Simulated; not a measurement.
Computed with an electronic-structure code, DFT PBE, scalar-relativistic, plane waves, PAW. All cells share a 420 eV cutoff and Γ-centred k meshes spaced at most about 0.3 Å⁻¹ (about 0.25 or finer for metals, 2π included). No spin polarisation.

Each guess is relaxed in cell and atoms at zero pressure, on a coarse mesh first where it starts far from rest and then on a converged one. The steps can't lower the symmetry of the start, but it can rise. Energies are static (0 K, no zero-point motion).

Two unrelaxed guesses for Na₂HgSe₂:

A.

```
CELL_PARAMETERS angstrom
4.77133 0.00000 0.00000
-2.38566 4.13209 0.00000
0.00000 0.00000 7.76177
ATOMIC_POSITIONS crystal
Na 0.33333 0.66667 0.00000
Na 0.66667 0.33333 0.00000
Hg 0.00000 0.00000 0.50000
Se 0.00000 0.00000 0.23922
Se 0.00000 0.00000 0.76078
```

B.

```
CELL_PARAMETERS angstrom
-2.29499 2.29499 5.75173
2.29499 -2.29499 5.75173
2.29499 2.29499 -5.75173
ATOMIC_POSITIONS crystal
Na 0.62198 0.62198 0.00000
Na 0.37802 0.37802 0.00000
Hg 0.00000 0.00000 0.00000
Se 0.25000 0.75000 0.50000
Se 0.75000 0.25000 0.50000
```

**Question.** Which guess leads to the lower structure, and by how much?

**Answer.** A ends lower, by 190 meV/atom. A: P6/mmm at 30.6 Å³/atom → P6/mmm at 32.6 Å³/atom; B: I4/mmm at 24.2 Å³/atom → I4/mmm at 27.1 Å³/atom. Counting Se atoms around Hg and Na (those within 1.25 times the shortest such distance or 1.15 times the sum of covalent radii, 1.27 where that leaves under three; the shortest distance is added where it exceeds 1.18 times the sum of covalent radii), the end of A has Na 6, Hg 2 and the end of B has Na 4, Hg 8 from 4.5 Å. End of A. Conventional cell: a = 4.848 Å, c = 8.018 Å. Around Na lie 3 Na at 2.80 Å and 6 Se at 3.19 Å; Hg is surrounded by 2 Se at 2.47 Å; Se is surrounded by 1 Hg at 2.47 Å, 1 Se at 3.07 Å and 6 Na at 3.19 Å. End of B. Conventional cell: a = 4.128 Å, c = 15.914 Å. Na has 4 Se at 2.96 Å and 4 Hg at 3.46 Å; around Hg lie 8 Na at 3.46 Å; Se has 4 Se at 2.92 Å and 4 Na at 2.96 Å.

Ends held by symmetry can be saddle points. These runs have no spin–orbit coupling, which can matter for Hg.
